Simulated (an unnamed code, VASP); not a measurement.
# B108N107 (V_N) in two plane-wave programs, part 2 of 2

One calculation is typed for both programs; each brings its own data sets. How far apart do they land? The cell is taken from a series of runs on this material, whose earlier steps may have relaxed, scaled, displaced or heated it; both programs get it as it stands.

VASP 6.6.1 and the unnamed code.

So far: The starting structure; the unnamed code: single point, PBEsol.

### 3. VASP: single point, PBEsol

Level of this step: PBEsol, spin-polarised from a ferromagnetic start; plane waves and PAW (B, N) (VASP).

The same cell, functional, mesh and smearing now go to VASP, with its own data sets.

Lines of VASP's logs that name or quote its potential files are left out.

The input, INCAR:

```
SYSTEM = B108N107
PREC = Accurate
ENCUT = 520
EDIFF = 1E-06
NELM = 200
ISMEAR = -1
SIGMA = 0.01
LREAL = Auto
ALGO = Normal
GGA = PS
NBANDS = 580
ISPIN = 2
MAGMOM = 0 0 -0 0 0 0.01 -0 0 -0 0 0 0 0 0 0 -0 0 0 0 0 -0 0 -0 -0 0 0 -0 -0 -0 -0 0 0 -0 0 0 0 -0 0 0 0 -0 0 0 0 0 -0 0 -0 0 -0 -0 0.04 0.06 0.04 0 -0 0 -0 -0 -0 0 0 0 0 0.01 0 0 0 0 0 0 0 -0 0 0 -0 -0 -0 -0 0 0 0 0 0 0 0 0 0.01 0 0 -0 0 0 0 0 0 -0 0 0 0 0 -0 -0 0 -0 -0 -0 0 0 0 0 -0 0 -0 0 0 0 -0 0 -0 -0 -0 -0 0 0 -0 -0 -0 -0 0 0 -0 -0 -0 -0 0 -0 -0 -0 -0 -0 0 0 -0 -0 -0 -0 0 0 0 -0 -0 -0 -0 0 0 0 0 0 0 0 0 0 0 -0 0 -0 0 0 0 0 0 0 0 0 0 0 0 -0 -0 -0 -0 -0 -0 0 -0 -0 -0 -0 0 0 0 0 0 -0 0 0 0 0 0 -0 0 0 -0 -0 -0 -0 0 -0 -0 -0 -0 -0 0 -0
LORBIT = 11
LWAVE = .FALSE.
LCHARG = .FALSE.
ISIF = 2
NUPDOWN = 1
LASPH = .TRUE.
GGA_COMPAT = .FALSE.
```

The input, POSCAR:

```
B108N107
1.0
   11.2680000000      6.5055840000      0.0000000000
  -11.2680000000      6.5055840000      0.0000000000
    0.0000000000      0.0000000000     13.3220000000
B N
108 107
Direct
    0.9998224862      0.2224525779      0.1244957902
    0.1109676353      0.1113675648      0.1246765187
[... 3 atom lines left out ...]
    0.2225866468      0.2225440799      0.3741565178
[... 8 atom lines left out ...]
    0.2220836574      0.3336050009      0.1240810984
[... 1 atom line left out ...]
    0.1155733116      0.3348313782      0.3714473601
    0.2246795163      0.5545668993      0.3755032059
[... 2 atom lines left out ...]
    0.2221710856      0.3329542173      0.6253165298
[... 15 atom lines left out ...]
    0.3332059783      0.2225310711      0.1250754417
[... 2 atom lines left out ...]
    0.3341360250      0.1140544004      0.3782493722
[... 1 atom line left out ...]
    0.5544476195      0.2242184020      0.3782763798
    0.3332274944      0.2217972861      0.6264935020
[... 5 atom lines left out ...]
    0.3331483346      0.5557334253      0.1240860800
    0.4442581294      0.4447429438      0.1248039729
    0.5553103802      0.3335832332      0.1250770294
    0.3449591704      0.4460664403      0.3692265453
    0.4442769477      0.3409161420      0.3871646358
    0.5436530415      0.5454429883      0.3691437293
    0.3332140364      0.5550477181      0.6250200212
    0.4443088642      0.4439450096      0.6251878794
    0.5553911054      0.3328791497      0.6264929795
[... 5 atom lines left out ...]
    0.5553683286      0.6668437093      0.1240827281
[... 1 atom line left out ...]
    0.4442955649      0.6671546435      0.3770513125
[... 3 atom lines left out ...]
    0.5554040894      0.6661425854      0.6250141186
[... 15 atom lines left out ...]
    0.6664326157      0.5557793771      0.1240776984
[... 2 atom lines left out ...]
    0.6659942978      0.4442524665      0.3741762465
[... 2 atom lines left out ...]
    0.6664474329      0.5550921183      0.6253121586
[... 8 atom lines left out ...]
    0.6639212258      0.7741993939      0.3754727574
    0.7730214723      0.6635582872      0.3714292598
[... 11 atom lines left out ...]
    0.1112549964      0.1112781645      0.3737681966
[... 11 atom lines left out ...]
    0.1130280817      0.4444924779      0.3732386080
    0.2291805904      0.3361106619      0.3690814939
[... 21 atom lines left out ...]
    0.3350643363      0.2270538148      0.3801101548
    0.4442938348      0.1125777722      0.3786569586
[... 7 atom lines left out ...]
    0.3330598206      0.4446654822      0.1233956667
    0.4442581347      0.3335706431      0.1249999775
    0.5554569123      0.5558643972      0.1233929800
    0.3369365830      0.5540573522      0.3762928387
    0.5535116850      0.3362898308      0.3801546485
    0.3331822964      0.4439944912      0.6254769423
    0.4443094494      0.3327648424      0.6272723536
    0.5554358862      0.5551209442      0.6254682103
[... 7 atom lines left out ...]
    0.4442957922      0.7781484257      0.3775507748
    0.5516661033      0.6614372395      0.3762465490
[... 1 atom line left out ...]
    0.4443091539      0.6662250769      0.6250866549
[... 19 atom lines left out ...]
    0.6594108150      0.5512308313      0.3690589702
    0.7773292061      0.4443191427      0.3737943778
[... 11 atom lines left out ...]
    0.7755663640      0.7757649020      0.3732094676
[... 6 atom lines left out ...]
    0.8887070473      0.6665125871      0.8748869006
```

The input, KPOINTS:

```
Automatic mesh
0
Gamma
1 1 1
0 0 0
```

Potentials, in the order of the species: B and N (PBE family, release 64).

The run is started by

```bash
> export OMP_NUM_THREADS=3
> mpirun -np 1 vasp_gam
```

What it wrote:

```text
[banner, memory and clock lines left out]
running    1 mpi-ranks, on    1 nodes
[...]
Offloading initialized ...    1 GPUs detected
[...]
|                                                                             |
|               ----> ADVICE to this user running VASP <----                  |
|                                                                             |
|     You enforced a specific xc type in the INCAR file but a different       |
|     [... a line on the potential file left out ...]
|     I HOPE YOU KNOW WHAT YOU ARE DOING!                                     |
|                                                                             |

 LDA part: xc-table for (Slater+PW92), standard interpolation
 POSCAR, INCAR and KPOINTS ok, starting setup
[...]
entering main loop
       N       E                     dE             d eps       ncg     rms          rms(c)
DAV:   1     0.799738744329E+04    0.79974E+04   -0.48562E+05  2328   0.147E+03
DAV:   2    -0.114529170095E+04   -0.91427E+04   -0.85586E+04  3464   0.378E+02
DAV:   3    -0.211478266844E+04   -0.96949E+03   -0.95718E+03  2720   0.126E+02
DAV:   4    -0.214040241741E+04   -0.25620E+02   -0.25558E+02  2752   0.217E+01
[...]
DAV:  15    -0.195740516115E+04   -0.30009E-04   -0.60688E-05  2776   0.124E-02    0.117E-02
DAV:  16    -0.195740516439E+04   -0.32415E-05   -0.91377E-06  2584   0.482E-03    0.764E-03
DAV:  17    -0.195740516458E+04   -0.18550E-06   -0.77181E-07  1776   0.205E-03
   1 F= -.19574052E+04 E0= -.19574052E+04  d E =-.223759E-13  mag=     0.9998
```

OUTCAR, selected parts (step 3):

```text
 magnetization (x)
# of ion       s       p       d       tot
------------------------------------------
    1        0.000   0.000   0.000   0.000
    2        0.000   0.000   0.000   0.000
    3       -0.000  -0.000   0.000  -0.000
    4        0.000   0.002   0.000   0.002
    5        0.000   0.002   0.000   0.002
    6        0.001   0.023   0.000   0.024
[...]
213       -0.000  -0.000   0.000  -0.000
  214        0.000   0.000   0.000   0.000
  215       -0.000  -0.000   0.000  -0.000
--------------------------------------------------
tot          0.045   0.409   0.000   0.454
```

The run ends at a pressure of -0.07 GPa, with forces up to 0.038 eV/Å.

### 4. Comparison

Known differences besides the potentials themselves: VASP starts from the moments at which the unnamed code ended; the cutoff is 420 eV in the unnamed code and 520 eV in VASP (PREC = Accurate, projectors in real space); the unnamed code makes its cores anew for this functional, VASP keeps those of its PBE data sets; site moments are counted in spheres of each program's own size. Total energies have different zeros and are not compared.

Compared:

```csv
quantity,unnamed code,VASP,difference
"total moment, fixed by the input (μB)",1.00,1.00,0.00
moment on B53 (μB),0.06,0.12,-0.06
moment on B52 (μB),0.04,0.09,-0.05
moment on B54 (μB),0.04,0.09,-0.05
```

### 5. Results

```json
{
 "difference in moment on B53 (single point, PBEsol)": "-0.062 μB"
}
```

The difference in moment on B53 is -0.062 μB (single point, PBEsol). How closely two codes agree says nothing of how well the functional describes the real material.

[Lines on the potential files, build, host, timing and source positions are cut from VASP's logs without a mark.]

[Logs are printed without paths, hosts, clocks, repeated set-up lines and the standing remarks that a program may print on its own settings, such as how far it seeks lower states.]

[Hosts, paths, dates, database ids (printed as entryN), source tags and the programs' standing remarks are cut or masked in the printed files.]

[VASP runs that did not converge can be left out without a line of their own.]
